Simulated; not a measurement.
All numbers below come from DFT PBE, scalar-relativistic, plane waves, PAW. Several structures of Ti2C5 from a search were relaxed, and the powder pattern of one of them was computed from 10° to 70° in 2θ (λ = 1.5406 Å).

Cu Kα1 powder pattern (kinematic, no thermal factors).
2θ (°) (relative intensity): 16.66 (14), 25.11 (1), 33.70 (20), 38.50 (6), 39.46 (35), 42.22 (100), 42.48 (20), 46.52 (65), 52.08 (20), 58.66 (17), 60.95 (5), 66.13 (13), 69.65 (21)

**Question.** Which structure gives it?
1.

```cif
data_structure
_symmetry_space_group_name_H-M 'C2/m'
_symmetry_Int_Tables_number 12
_cell_length_a 12.5317
_cell_length_b 2.6358
_cell_length_c 4.3387
_cell_angle_alpha 90.000
_cell_angle_beta 100.163
_cell_angle_gamma 90.000
_cell_volume 141.06
loop_
_atom_site_label
_atom_site_type_symbol
_atom_site_symmetry_multiplicity
_atom_site_Wyckoff_symbol
_atom_site_fract_x
_atom_site_fract_y
_atom_site_fract_z
_atom_site_occupancy
Ti1 Ti 4 i 0.08132 0.50000 0.79870 1
C1 C 4 i 0.24353 0.00000 0.91238 1
C2 C 4 i 0.25045 0.00000 0.57864 1
C3 C 2 a 0.00000 0.00000 0.00000 1
```

2.

```cif
data_structure
_symmetry_space_group_name_H-M 'P-3m1'
_symmetry_Int_Tables_number 164
_cell_length_a 2.6978
_cell_length_b 2.6978
_cell_length_c 10.6310
_cell_angle_alpha 90.000
_cell_angle_beta 90.000
_cell_angle_gamma 120.000
_cell_volume 67.01
loop_
_atom_site_label
_atom_site_type_symbol
_atom_site_symmetry_multiplicity
_atom_site_Wyckoff_symbol
_atom_site_fract_x
_atom_site_fract_y
_atom_site_fract_z
_atom_site_occupancy
Ti1 Ti 2 d 0.33333 0.66667 0.12241 1
C1 C 2 c 0.00000 0.00000 0.30366 1
C2 C 2 d 0.66667 0.33333 0.30001 1
C3 C 1 a 0.00000 0.00000 0.00000 1
```

3.

```cif
data_structure
_symmetry_space_group_name_H-M 'P-6m2'
_symmetry_Int_Tables_number 187
_cell_length_a 3.2590
_cell_length_b 3.2590
_cell_length_c 9.8332
_cell_angle_alpha 90.000
_cell_angle_beta 90.000
_cell_angle_gamma 120.000
_cell_volume 90.45
loop_
_atom_site_label
_atom_site_type_symbol
_atom_site_symmetry_multiplicity
_atom_site_Wyckoff_symbol
_atom_site_fract_x
_atom_site_fract_y
_atom_site_fract_z
_atom_site_occupancy
Ti1 Ti 2 i 0.66667 0.33333 0.85608 1
C1 C 2 g 0.00000 0.00000 0.23458 1
C2 C 1 b 0.00000 0.00000 0.50000 1
C3 C 2 g 0.00000 0.00000 0.36966 1
```

**Answer.** 2. Its strongest line, at 2θ = 42.22°, has d = λ/(2 sin θ) = 2.139 Å and is the (1 0 2) reflection of the conventional P-3m1 cell with a = 2.698 Å, c = 10.631 Å. The others have their strongest lines at 27.4° (C2/m); 33.0° (P-6m2). In energy it is the lowest of those shown.

These are computed cells and needn't be stable.

Run times: 3 of the runs behind this (PBE cell relaxation; inputs of 7 atoms) needed 85 s to 6.8 min of wall time each, on one thread of Intel Xeon Platinum 8259CL (Skylake/Cascade Lake). Launch command: `dft run input.yaml --threads 1 --pin off --max-ram 2560MiB --backend cpu --events-out ev --progress --plain --runs-dir out`. The hosts were shared with other jobs. The program was a development build.
